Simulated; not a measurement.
**Trial structures of Be3F2: starts and ends**

The calculation used an electronic-structure code, DFT PBE, scalar-relativistic, plane waves, PAW. Settings: cutoff 420 eV, Γ-centred meshes spaced at most about 0.3 Å⁻¹, and about 0.25 Å⁻¹ or finer for metals (2π included), Gaussian smearing. No spin polarisation in the final relaxations.

Each guess was relaxed in cell and atoms at zero pressure, within the symmetry of its start. Temperature and zero-point effects are left out. Coordination counts F atoms around Be (those within 1.25 times the shortest such distance or 1.15 times the sum of covalent radii; a plus sign parts nearer from farther groups; the shortest distance is added where it is long for a bond; a slash parts the counts of unlike sites).

```
guess    made from  start group  V start (Å³/atom)  end group  V end (Å³/atom)  coordination at the end  gap on mesh (eV)  E over the lowest end (meV/atom)
    1  Zr3Cd2 type         Pmmm               12.0          ?                ?                        ?                 ?                                 ?
    2  Ni3Se2 type          R32                7.7        R32             10.8                     Be 2                 0                               356
    3  Sb2Te3 type         R-3m                9.3       R-3m             13.0      Be 3/6+6 from 4.5 Å                 0                                 0
    4  random cell       P6/mmm               10.5     P6/mmm             15.7                     Be 2                 0                              1106
    5  random cell       P6/mmm               10.3     P6/mmm             17.6          Be 4 from 2.3 Å              1.47                               755
```

Guess 1 as it starts:

```cif
data_structure
_symmetry_space_group_name_H-M 'Pmmm'
_symmetry_Int_Tables_number 47
_cell_length_a 3.2015
_cell_length_b 3.9385
_cell_length_c 4.7479
_cell_angle_alpha 90.000
_cell_angle_beta 90.000
_cell_angle_gamma 90.000
_cell_volume 59.87
loop_
_atom_site_label
_atom_site_type_symbol
_atom_site_symmetry_multiplicity
_atom_site_Wyckoff_symbol
_atom_site_fract_x
_atom_site_fract_y
_atom_site_fract_z
_atom_site_occupancy
Be1 Be 1 c 0.00000 0.00000 0.50000 1
Be2 Be 1 b 0.50000 0.00000 0.00000 1
Be3 Be 1 a 0.00000 0.00000 0.00000 1
F1 F 1 h 0.50000 0.50000 0.50000 1
F2 F 1 d 0.50000 0.00000 0.50000 1
```

Problem. Fill in the missing row: what does this guess relax into, and where does it rank?

Solution. It ends in space group P4/mmm (No. 123), with a = 4.039 Å, c = 4.846 Å, 15.8 Å³/atom and no gap. It lies 1.49 eV/atom over the lowest end, above guess 4 and so the highest of the set. Counting F atoms around Be, this end has Be 2 from 2.0 Å/4 from 2.9 Å and the lowest (guess 3) has Be 3/6+6 from 4.5 Å.

```
Be F
1.0
     4.03913    0.00000    0.00000
     0.00000    4.03913    0.00000
     0.00000    0.00000    4.84630
Be F
3 2
Direct
  0.50000 0.00000 0.00000
  0.00000 0.50000 0.00000
  0.00000 0.00000 0.00000
  0.50000 0.50000 0.50000
  0.50000 0.50000 0.00000
```

Energies over the elements count from the elements' standard structures at the same level (F₂ as a molecule), with no fitted energy shifts.

Problem. Is the lowest end bound against the elements?

Solution. Yes: its formation energy is −1.25 eV/atom. It lies below the elements, which doesn't yet make it stable against other compounds or structures.

No dispersion correction is applied, so the spacing and binding between layers, chains or molecules are poorly described (R-3m, R32, P6/mmm at 17.6 Å³/atom, P6/mmm at 15.7 Å³/atom, P4/mmm), and this can change margins and order among such cells. Kohn–Sham gaps at this level usually fall short of measured ones. Cells relaxed within their symmetry can be saddle points. A lower structure may well exist outside this small set. Some structure types and database cells were kept out of the candidates from the start, so a known form may be missing.

Cost: 5 of the runs behind this (PBE cell relaxation; inputs of 5 atoms) took 11 to 84 s of wall time each (median 28 s), on one thread of Arm Neoverse V2. Launch command: `dft run input.yaml --threads 1 --pin off --max-ram 2560MiB --backend cpu --events-out ev --progress --plain --runs-dir out`. The hosts were shared, so the times are rough. The program was a development build.
